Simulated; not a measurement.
A relaxed cell of InSF is given with its symmetry left out. The cell was found from a structure generator's guess, not taken from experiment.

The calculation used DFT PBE+D3(BJ), scalar-relativistic, plane waves, PAW. Cutoff 420 eV, Γ-centred mesh, Gaussian smearing, no spin polarisation.

```yaml
crystal:
  lattice:
    - [3.53767, -1.76967, 0.00000]
    - [3.53767, 1.76967, 0.00000]
    - [-0.25720, 0.00000, 4.91144]
  atoms:
    - { symbol: In, position: [0.70499, 0.70499, 0.30683] }
    - { symbol: S, position: [0.00549, 0.00549, 0.06737] }
    - { symbol: F, position: [0.29001, 0.29001, 0.56158] }
```

Formation energies are uncorrected and refer to the elements' standard structures at the same level (F₂ as a molecule).

(1) Find its symmetry and describe it.

(2) How far does it lie from the elements in energy?

(3) Is it a metal?

Results:

(1) Cm (No. 8). Conventional cell: a = 7.075 Å, b = 3.539 Å, c = 4.918 Å, β = 93.0°. In is surrounded by 2 F at 2.23 Å and 3 S at 2.48–2.52 Å; around S lie 3 In at 2.48–2.52 Å; around F lie 2 In at 2.23 Å.

(2) −1.316 eV/atom. Whether it is stable depends on the other phases of the system, which aren't compared here.

(3) No, the gap on the 8×8×6 mesh is 1.15 eV.

The last run used an 8×8×6 mesh (in the run's order of axes) for its 3-atom cell and Gaussian smearing of 0.02 eV. Kohn–Sham gaps at this level usually fall short of measured ones. This cell was reached by moving the atoms of another relaxed cell at random and relaxing again, last within the group found; it had no such test of its own.

Wall time of the runs with 3 atoms in the input, where recorded: PBE+D3(BJ) single point, 11 s; PBE+D3(BJ) cell relaxation, 79 s. They ran on one thread of Intel Xeon at 2.5 GHz (Skylake/Cascade Lake). Launch command: `dft run input.yaml --threads 1 --pin off --max-ram 2560MiB --backend cpu --events-out ev --progress --plain --runs-dir out`. This isn't a like-for-like benchmark. The hosts were shared, so the times are rough. The program was a development build.
